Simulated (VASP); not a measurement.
# BN: structure and properties in VASP, part 3 of 4

Wanted: the relaxed cell of BN and its properties. The start is a cell from a database of measured crystal structures.

VASP 6.6.1; PBE with D3(BJ); plane waves and PAW (B, N).

So far, gap on the k-mesh (eV): step 3 (relaxing cell and atoms (PBE + D3(BJ))) 5.38. The relaxed cell has a = 2.542, c = 4.205 Å (conventional setting).

The database entry behind the starting cell has ideal inner coordinates that were not refined, so it need not match the best structure at ambient conditions.

### Step 6. Total and projected DOS (PBE + D3(BJ))

A density of states needs more k-points than a total energy; ISMEAR = -5 takes tetrahedra, and LORBIT projects the states on the PAW spheres. The mesh is finer than in the run before.

The input, INCAR:

```
SYSTEM = BN
PREC = Accurate
ENCUT = 520
EDIFF = 1E-06
NELM = 100
ISMEAR = -5
SIGMA = 0.05
LREAL = .FALSE.
ALGO = Normal
GGA = PE
IVDW = 12
NBANDS = 22
LORBIT = 11
LWAVE = .FALSE.
LCHARG = .FALSE.
KPAR = 4
NEDOS = 2001
```

The input, POSCAR:

```
BN
1.0
    2.5424592805      0.0000000000      0.0000000000
   -1.2712296403      2.2018343250      0.0000000000
    0.0000000000      0.0000000000      4.2045635586
B N
2 2
Direct
    0.6666666667      0.3333333333      0.0002552075
    0.3333333333      0.6666666667      0.5002552075
    0.6666666667      0.3333333333      0.3747447925
    0.3333333333      0.6666666667      0.8747447925
```

The input, KPOINTS:

```
Automatic mesh
0
Gamma
15 15 8
0 0 0
```

Potentials, in the order of the species: B and N (PBE family, release 64).

On the command line:

```console
> mpirun -np 4 vasp_std
```

The program printed:

```text
[... set-up lines as in an earlier step ...]
 entering main loop
       N       E                     dE             d eps       ncg     rms          rms(c)
DAV:   1     0.391564405201E+02    0.39156E+02   -0.77976E+03  5948   0.710E+02
DAV:   2    -0.348218933280E+02   -0.73978E+02   -0.69903E+02  7486   0.197E+02
DAV:   3    -0.367790385398E+02   -0.19571E+01   -0.19430E+01  7142   0.270E+01
DAV:   4    -0.367824323966E+02   -0.33939E-02   -0.33938E-02  6474   0.125E+00
DAV:   5    -0.367824363751E+02   -0.39785E-05   -0.39785E-05  7074   0.410E-02    0.952E+00
DAV:   6    -0.349959095341E+02    0.17865E+01   -0.13009E+00  6288   0.992E+00    0.454E+00
DAV:   7    -0.348536891541E+02    0.14222E+00   -0.28029E-01  6914   0.349E+00    0.277E+00
DAV:   8    -0.348262907291E+02    0.27398E-01   -0.40828E-02  6892   0.138E+00    0.249E-01
DAV:   9    -0.348257263481E+02    0.56438E-03   -0.10769E-03  6302   0.345E-01    0.142E-01
DAV:  10    -0.348259896318E+02   -0.26328E-03   -0.30305E-04  6296   0.121E-01    0.204E-02
DAV:  11    -0.348259993095E+02   -0.96776E-05   -0.11995E-05  7020   0.312E-02    0.163E-02
DAV:  12    -0.348259996327E+02   -0.32321E-06   -0.28489E-06  6384   0.147E-02
   1 F= -.35665894E+02 E0= -.35665894E+02  d E =0.000000E+00
```

Run time: 7.6 s. Hardware: 4 MPI ranks of Intel Xeon 6975P-C (Granite Rapids), shared host; peak memory 0.73 GiB; 28 s of CPU time.

OUTCAR, selected parts (step 6):

```text
   k-points           NKPTS =    135   k-points in BZ     NKDIM =    135   number of bands    NBANDS=     22

   NELECT =      16.0000    total number of electrons

 E-fermi :   7.6330

 k-point     2 :       0.0667    0.0000    0.0000
  band No.  band energies     occupation
    ...
      4       5.0202      2.00000
      5       5.2884      2.00000
      6       7.2149      2.00000
      7       7.2570      2.00000
      8       7.5077      2.00000
      9      15.8241      0.00000
     10      16.1956      0.00000
     11      16.4314      0.00000
     12      17.5038      0.00000
     13      18.7897      0.00000
    ...

 Edisp (eV)   -0.83989

  Total      -0.00682    -0.00682    -0.00800     0.00000     0.00000     0.00000
  in kB      -0.46434    -0.46434    -0.54468     0.00000     0.00000     0.00000
  external pressure =       -0.49 kB  Pullay stress =        0.00 kB

 POSITION                                       TOTAL-FORCE (eV/Angst)
 -----------------------------------------------------------------------------------
      1.27123      0.73394      0.00107         0.000000     -0.000000     -0.000766
     -0.00000      1.46789      2.10335         0.000000      0.000000     -0.000766
      1.27123      0.73394      1.57564         0.000000      0.000000      0.000766
     -0.00000      1.46789      3.67792        -0.000000     -0.000000      0.000766
 -----------------------------------------------------------------------------------
    total drift:                               -0.000000     -0.000000     -0.000410

  FREE ENERGIE OF THE ION-ELECTRON SYSTEM (eV)
  ---------------------------------------------------
  free  energy   TOTEN  =       -35.6658941258 eV

  energy  without entropy=      -35.6658941258  energy(sigma->0) =      -35.66589413

[... 9 parts as in an earlier step ...]

[... 7 further parts left out ...]
```

This step gave:

* irreducible k-points: 135
* Fermi energy: 7.633 eV
* pressure: -0.04911 GPa
* least direct gap at k: 0.1333, 0, 0
* gap on the k-mesh: 5.180 eV
* least direct gap on the k-mesh: 8.300 eV

The density of states has structure finer than the step of the table below, so its rows give means over 1 eV, whole bins alone (the curve runs from -12.0 to 13.1 eV). Peaks (eV: height): total -3.1: 2.68, 9.0: 1.71, 10.6: 3.38, 12.7: 2.31; N p -9.1: 0.582, -7.6: 0.541, -3.1: 1.42, 12.7: 0.478; B p -3.1: 0.652, 9.3: 0.621, 10.6: 1.02, 12.7: 0.617; B s -9.1: 0.300, -7.7: 0.239, 10.6: 0.322, 12.7: 0.259; N s 7.2: 0.122, 10.6: 0.132, 11.1: 0.145, 12.7: 0.137.

States under -12.0 eV and over 13.1 eV are left out. Table of density of states by energy, zero at the valence-band top; means over each step; values in states/eV/cell:

| energy (eV) | total | N p | B p | B s | N s |
| --- | --- | --- | --- | --- | --- |
| -11 | 0.0163 | 0.00524 | 0.00209 | 0.00307 | 1.8e-4 |
| -10 | 0.456 | 0.154 | 0.0503 | 0.0938 | 0.0104 |
| -9 | 1.35 | 0.469 | 0.172 | 0.244 | 0.0440 |
| -8 | 1.09 | 0.394 | 0.146 | 0.180 | 0.0572 |
| -7 | 1.01 | 0.392 | 0.170 | 0.123 | 0.0451 |
| -6 | 1.18 | 0.493 | 0.231 | 0.102 | 0.0399 |
| -5 | 1.42 | 0.643 | 0.317 | 0.0785 | 0.0320 |
| -4 | 1.71 | 0.831 | 0.396 | 0.0611 | 0.0248 |
| -3 | 2.08 | 1.10 | 0.492 | 0.0362 | 0.0165 |
| -2 | 1.13 | 0.645 | 0.241 | 0.0103 | 0.00697 |
| -1 | 0.483 | 0.302 | 0.0843 | 0.00163 | 0.00186 |
| 0 | 0.0672 | 0.0453 | 0.00897 | 4.1e-5 | 9.1e-5 |
| 1 | 0 | 0 | 0 | 0 | 0 |
| 2 | 0 | 0 | 0 | 0 | 0 |
| 3 | 0 | 0 | 0 | 0 | 0 |
| 4 | 0 | 0 | 0 | 0 | 0 |
| 5 | 0.00503 | 4.7e-4 | 0.00100 | 0 | 0 |
| 6 | 0.0949 | 0.0114 | 0.0189 | 2.5e-4 | 3.7e-4 |
| 7 | 1.01 | 0.0835 | 0.212 | 0.0652 | 0.0815 |
| 8 | 1.32 | 0.126 | 0.363 | 0.0624 | 0.103 |
| 9 | 1.34 | 0.149 | 0.465 | 0.0494 | 0.0747 |
| 10 | 1.04 | 0.115 | 0.361 | 0.0841 | 0.0538 |
| 11 | 2.27 | 0.297 | 0.681 | 0.209 | 0.122 |
| 12 | 1.53 | 0.273 | 0.416 | 0.171 | 0.0919 |

The gap on this mesh is 5.18 eV. In the top eV of the valence band the largest shares in the PAW spheres are N p 65 % and B p 15 %. The rest lies in smaller channels or between the spheres.

### Step 7. Electric field gradients (PBE + D3(BJ))

Field gradients probe how far the charge around each nucleus departs from cubic symmetry; LASPH keeps the non-spherical terms inside the spheres.

The input, INCAR:

```
SYSTEM = BN
PREC = Accurate
ENCUT = 520
EDIFF = 1E-07
NELM = 100
ISMEAR = 0
SIGMA = 0.05
LREAL = .FALSE.
ALGO = Normal
GGA = PE
IVDW = 12
NBANDS = 14
LORBIT = 11
LWAVE = .FALSE.
LCHARG = .FALSE.
KPAR = 4
LEFG = .TRUE.
LASPH = .TRUE.
```

POSCAR is that of step 6.

The input, KPOINTS:

```
Automatic mesh
0
Gamma
10 10 5
0 0 0
```

On the command line:

```console
> mpirun -np 4 vasp_std
```

The program printed:

```text
[... set-up lines as in an earlier step ...]
 entering main loop
       N       E                     dE             d eps       ncg     rms          rms(c)
DAV:   1     0.438794618124E+02    0.43879E+02   -0.85582E+03  1176   0.111E+03
DAV:   2    -0.341697754598E+02   -0.78049E+02   -0.73180E+02  1628   0.250E+02
DAV:   3    -0.367719974836E+02   -0.26022E+01   -0.25928E+01  1644   0.431E+01
DAV:   4    -0.367823420705E+02   -0.10345E-01   -0.10344E-01  1248   0.301E+00
DAV:   5    -0.367824170410E+02   -0.74970E-04   -0.74969E-04  1590   0.233E-01    0.952E+00
DAV:   6    -0.349981810133E+02    0.17842E+01   -0.35748E+00  1488   0.156E+01    0.455E+00
DAV:   7    -0.348556209222E+02    0.14256E+00   -0.27859E-01  1356   0.458E+00    0.275E+00
DAV:   8    -0.348267794066E+02    0.28842E-01   -0.63624E-02  1296   0.218E+00    0.243E-01
DAV:   9    -0.348257201662E+02    0.10592E-02   -0.22606E-03  1554   0.505E-01    0.130E-01
DAV:  10    -0.348259747952E+02   -0.25463E-03   -0.41187E-04  1380   0.178E-01    0.262E-02
DAV:  11    -0.348259809024E+02   -0.61072E-05   -0.52531E-05  1518   0.634E-02    0.143E-02
DAV:  12    -0.348259818122E+02   -0.90977E-06   -0.74024E-06  1494   0.265E-02    0.202E-03
DAV:  13    -0.348259819345E+02   -0.12236E-06   -0.18901E-07  1130   0.479E-03    0.851E-04
DAV:  14    -0.348259819486E+02   -0.14079E-07   -0.11585E-08   732   0.128E-03
ion   1
     0.0000000    -0.0000000    -0.0000000    -0.5894783     0.0000000     0.0000000
     0.0000257    -0.0000000    -0.0000000    -0.5894783     0.0000000     0.0000000
     0.0000354    -0.0000000    -0.0000000    -0.5894783     0.0000000     0.0000000
     0.0000487    -0.0000000    -0.0000000    -0.5894783     0.0000000     0.0000000
     0.0000671    -0.0000000    -0.0000000    -0.5894783     0.0000000     0.0000000

     0.0000000    -0.0000000    -0.0000000    -0.8293536     0.0000000     0.0000000
     0.0000257    -0.0000000    -0.0000000    -0.8293536     0.0000000     0.0000000
     0.0000354    -0.0000000    -0.0000000    -0.8293535     0.0000000     0.0000000
     0.0000487    -0.0000000    -0.0000000    -0.8293535     0.0000000     0.0000000
     0.0000671    -0.0000000    -0.0000000    -0.8293534     0.0000000     0.0000000

ion   2
     0.0000000    -0.0000000     0.0000000    -0.5894783    -0.0000000     0.0000000
     0.0000257    -0.0000000     0.0000000    -0.5894783    -0.0000000     0.0000000
     0.0000354    -0.0000000     0.0000000    -0.5894783    -0.0000000     0.0000000
     0.0000487    -0.0000000     0.0000000    -0.5894783    -0.0000000     0.0000000
     0.0000671    -0.0000000     0.0000000    -0.5894783    -0.0000000     0.0000000

     0.0000000    -0.0000000     0.0000000    -0.8293536    -0.0000000     0.0000000
     0.0000257    -0.0000000     0.0000000    -0.8293536    -0.0000000     0.0000000
     0.0000354    -0.0000000     0.0000000    -0.8293535    -0.0000000     0.0000000
     0.0000487    -0.0000000     0.0000000    -0.8293535    -0.0000000     0.0000000
     0.0000671    -0.0000000     0.0000000    -0.8293534    -0.0000000     0.0000000

ion   3
     0.0000000    -0.0000000    -0.0000000    -1.7935802    -0.0000000     0.0000000
     0.0000281    -0.0000000    -0.0000000    -1.7935802    -0.0000000     0.0000000
     0.0000381    -0.0000000    -0.0000000    -1.7935802    -0.0000000     0.0000000
     0.0000517    -0.0000000    -0.0000000    -1.7935802    -0.0000000     0.0000000
     0.0000701    -0.0000000    -0.0000000    -1.7935802    -0.0000000     0.0000000

     0.0000000    -0.0000000    -0.0000000    -3.8253487    -0.0000000     0.0000000
     0.0000281    -0.0000000    -0.0000000    -3.8253482    -0.0000000     0.0000000
     0.0000381    -0.0000000    -0.0000000    -3.8253478    -0.0000000     0.0000000
     0.0000517    -0.0000000    -0.0000000    -3.8253471    -0.0000000     0.0000000
     0.0000701    -0.0000000    -0.0000000    -3.8253461    -0.0000000     0.0000000

ion   4
     0.0000000    -0.0000000    -0.0000000    -1.7935802     0.0000000     0.0000000
     0.0000281    -0.0000000    -0.0000000    -1.7935802     0.0000000     0.0000000
     0.0000381    -0.0000000    -0.0000000    -1.7935802     0.0000000     0.0000000
     0.0000517    -0.0000000    -0.0000000    -1.7935802     0.0000000     0.0000000
     0.0000701    -0.0000000    -0.0000000    -1.7935802     0.0000000     0.0000000

     0.0000000    -0.0000000    -0.0000000    -3.8253487     0.0000000     0.0000000
     0.0000281    -0.0000000    -0.0000000    -3.8253482     0.0000000     0.0000000
     0.0000381    -0.0000000    -0.0000000    -3.8253478     0.0000000     0.0000000
     0.0000517    -0.0000000    -0.0000000    -3.8253471     0.0000000     0.0000000
     0.0000701    -0.0000000    -0.0000000    -3.8253461     0.0000000     0.0000000

   1 F= -.35665876E+02 E0= -.35665876E+02  d E =-.279686E-14
```

Run time: 3.4 s. Hardware: 4 MPI ranks; peak memory 0.55 GiB.

From OUTCAR (step 7):

```text
   NELECT =      16.0000    total number of electrons

 E-fermi :   7.8563

 k-point     1 :       0.0000    0.0000    0.0000
  band No.  band energies     occupation
    ...
      4       5.4744      2.00000
      5       5.4744      2.00000
      6       7.3341      2.00000
      7       7.6092      2.00000
      8       7.6092      2.00000
      9      15.9966      0.00000
     10      15.9966      0.00000
     11      16.2473      0.00000
     12      17.1868      0.00000
     13      18.4487      0.00000
    ...

 Edisp (eV)   -0.83989

  Total      -0.00967    -0.00967    -0.00517     0.00000     0.00000     0.00000
  in kB      -0.65796    -0.65796    -0.35219     0.00000     0.00000     0.00000
  external pressure =       -0.56 kB  Pullay stress =        0.00 kB

 POSITION                                       TOTAL-FORCE (eV/Angst)
 -----------------------------------------------------------------------------------
      1.27123      0.73394      0.00107        -0.000000     -0.000000     -0.001786
     -0.00000      1.46789      2.10335         0.000000     -0.000000     -0.001786
      1.27123      0.73394      1.57564         0.000000      0.000000      0.001786
     -0.00000      1.46789      3.67792        -0.000000     -0.000000      0.001786
 -----------------------------------------------------------------------------------
    total drift:                               -0.000000     -0.000000     -0.000079

  FREE ENERGIE OF THE ION-ELECTRON SYSTEM (eV)
  ---------------------------------------------------
  free  energy   TOTEN  =       -35.6658764417 eV

  energy  without entropy=      -35.6658764417  energy(sigma->0) =      -35.66587644

 Electric field gradients after diagonalization (V/A^2)
 (convention: |V_zz| > |V_xx| > |V_yy|)
----------------------------------------------------------------------
 ion       V_xx      V_yy      V_zz     asymmetry (V_yy - V_xx)/ V_zz
----------------------------------------------------------------------
   1      -0.433    -0.433     0.866       0.000
   2      -0.433    -0.433     0.866       0.000
   3      -2.307    -2.304     4.611       0.001
   4      -2.307    -2.304     4.611       0.001
----------------------------------------------------------------------

[... 10 parts as in an earlier step ...]

[... 7 further parts left out ...]
```

This step gave:

```yaml
scf_cycles: 14
bands: 14
irreducible_k_points: 42
fermi_energy: 7.856 eV
pressure: -0.05560 GPa
conduction_bottom_at_k: 0.3, 0.3, 0
least_direct_gap_at_k: 0.1, 0, 0
gap_on_the_k_mesh: 5.376 eV
least_direct_gap_on_the_k_mesh: 8.296 eV
```

Electric field gradients, by row:

| atom | Vxx (V/Å²) | Vyy (V/Å²) | Vzz (V/Å²) | asymmetry |
| --- | --- | --- | --- | --- |
| B1 | -0.433 | -0.433 | 0.866 | 0 |
| B2 | -0.433 | -0.433 | 0.866 | 0 |
| N3 | -2.307 | -2.304 | 4.611 | 0.001 |
| N4 | -2.307 | -2.304 | 4.611 | 0.001 |

The largest gradient, 4.61 V/Å², sits on N3 and like sites; times the quadrupole moment of a nucleus that has one, it gives the coupling that NMR and NQR see.

(Continued in part 4 of 4.)

[Lines on the potential files, build, host, timing and source positions are cut from VASP's logs without a mark.]

[Logs are printed without paths, hosts, clocks, repeated set-up lines and the standing remarks that a program may print on its own settings, such as how far it seeks lower states.]

[Hosts, paths, dates, database ids (printed as entryN), source tags and the programs' standing remarks are cut or masked in the printed files.]

[A measured line is paired with the nearest computed mode of its activity, which favours agreement.]

[In band tables of VASP the shares of atoms and orbitals are scaled to a sum of 1 inside the atoms' spheres.]
